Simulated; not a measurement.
The calculation used an electronic-structure code, DFT PBE, scalar-relativistic, plane waves, PAW. Settings: cutoff 420 eV, Γ-centred meshes spaced at most about 0.3 Å⁻¹, and about 0.25 Å⁻¹ or finer for metals (2π included), Gaussian smearing. No spin polarisation.

Each guess is relaxed in cell and atoms at zero pressure, on a coarse mesh first where it starts far from rest and then on a converged one. The steps can't lower the symmetry of the start, but it can rise. Energies are static (0 K, no zero-point motion).

Two unrelaxed guesses for Cd3TeSe2:

A.

Space group P-3m1 (No. 164). a = 5.091 Å, b = 5.091 Å, c = 8.110 Å, α = 90.00°, β = 90.00°, γ = 120.00°
```tsv
atom	site	symmetry	x	y	z
Cd	2d	3m.	0.3333	0.6667	0.6440
Cd	1b	-3m.	0.0000	0.0000	0.5000
Te	1a	-3m.	0.0000	0.0000	0.0000
Se	2d	3m.	0.3333	0.6667	0.2522
```

B.

Space group P6mm (No. 183). a = 6.292 Å, b = 6.292 Å, c = 4.419 Å, α = 90.00°, β = 90.00°, γ = 120.00°
```tsv
atom	site	symmetry	x	y	z
Cd	3c	2mm	0.5000	0.5000	0.4595
Te	1a	6mm	0.0000	0.0000	0.8888
Se	2b	3m.	0.6667	0.3333	0.9631
```

**Question.** Do they relax into the same structure? If not, which is lower?

**Answer.** No. B ends lower, by 234 meV/atom. A: P-3m1 at 30.3 Å³/atom → P-3m1 at 26.5 Å³/atom; B: P6mm at 25.3 Å³/atom → P6/mmm at 27.5 Å³/atom. Counting Se or Te atoms around Cd (for each partner element, those within 1.25 times its shortest distance or 1.15 times the sum of covalent radii, where it is the nearest in units of that sum or under 1.3; a plus sign parts groups by distance over the sum of covalent radii; the shortest distance is added where it exceeds 1.18 times the sum of covalent radii; a slash parts the counts of unlike sites), the end of A has Cd 3/6 from 4.2 Å and the end of B has Cd 4+2. End of A. Conventional cell: a = 4.237 Å, c = 10.235 Å. Cd on a site of symmetry 3m has 3 Se at 2.90 Å and 3 Cd at 3.03 Å; Te is surrounded by 6 Se at 3.01 Å; Se is surrounded by 3 Cd at 2.90 Å and 3 Te at 3.01 Å; 1 more site not described. End of B. Conventional cell: a = 7.055 Å, c = 3.832 Å. Cd has 4 Se at 2.80 Å, 4 Cd at 3.53 Å and 2 Te at 3.53 Å; Te has 6 Cd at 3.53 Å and 2 Te at 3.83 Å; Se has 6 Cd at 2.80 Å.

Ends held by symmetry can be saddle points. Neither end is the lowest form computed: that has Te and Se ordered on zinc blende sites, space group I-4m2 (No. 119) and lies 0.34 eV/atom below the better end. These runs have no spin–orbit coupling, which can matter for Te. Some candidate types were left out of the draw beforehand, so a known form may be missing.
